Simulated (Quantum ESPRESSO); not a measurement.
## TiS in Quantum ESPRESSO: the effect of Hubbard term

TiS:

```
Ti S
1.0
     4.04532    0.00000    0.00000
    -2.02266    3.50335    0.00000
     0.00000    0.00000    5.63819
Ti S
2 2
Direct
  0.00000 0.00000 0.00000
  0.00000 0.00000 0.50000
  0.33333 0.66667 0.25000
  0.66667 0.33333 0.75000
```

The cell comes from a database or a generator and needn't be the stable form of this composition.

Alike in all runs:

| Item | Value |
| --- | --- |
| Program | Quantum ESPRESSO 7.5 |
| Task | single point |
| Functional | LDA |
| Potentials or basis | GBRV 1.5 LDA |
| Cutoff | 612 eV |
| Density cutoff | 4898 eV |
| k mesh | 5 × 5 × 4 |
| Occupations | gaussian, width 0.05 eV |
| Spin | collinear spin, antiferromagnetic start |
| Starting moments | [2.0, -2.0, 0.0, 0.0] μB |
| Hubbard projectors | ortho-atomic |
| Double | 6 |
| Start of the occupations | atomic |
| Moments locked | none |
| Magnetic state asked for | afm |
| Form of the LDA correlation | PZ81 |

Problem. One run gave: pressure -8.5 GPa. Which Hubbard term did it use?
A. Ti d U = 4 eV
B. Ti d U = 8 eV
C. Ti d U = 3 eV
D. Ti d U = 1 eV
E. Ti d U = 6 eV

Solution. E.

```tsv
Hubbard term	pressure (GPa)
Ti d U = 1 eV	-18.8
Ti d U = 2 eV	-16.2
Ti d U = 3 eV	-13.9
Ti d U = 4 eV	-11.9
Ti d U = 5 eV	-10.1
Ti d U = 6 eV	-8.5
Ti d U = 8 eV	-5.6
```

Time and hardware: 7 timed runs behind this (LDA+U single point; inputs of 4 atoms) needed 47 to 65 s of wall time each (median 55 s), on 2 MPI ranks of Arm Neoverse V2. Launch command of the longest: `OMP_NUM_THREADS=1 mpirun -n 2 pw.x -nk 2 -in pw.in > pw.out`. The hosts were shared, so the times are rough.
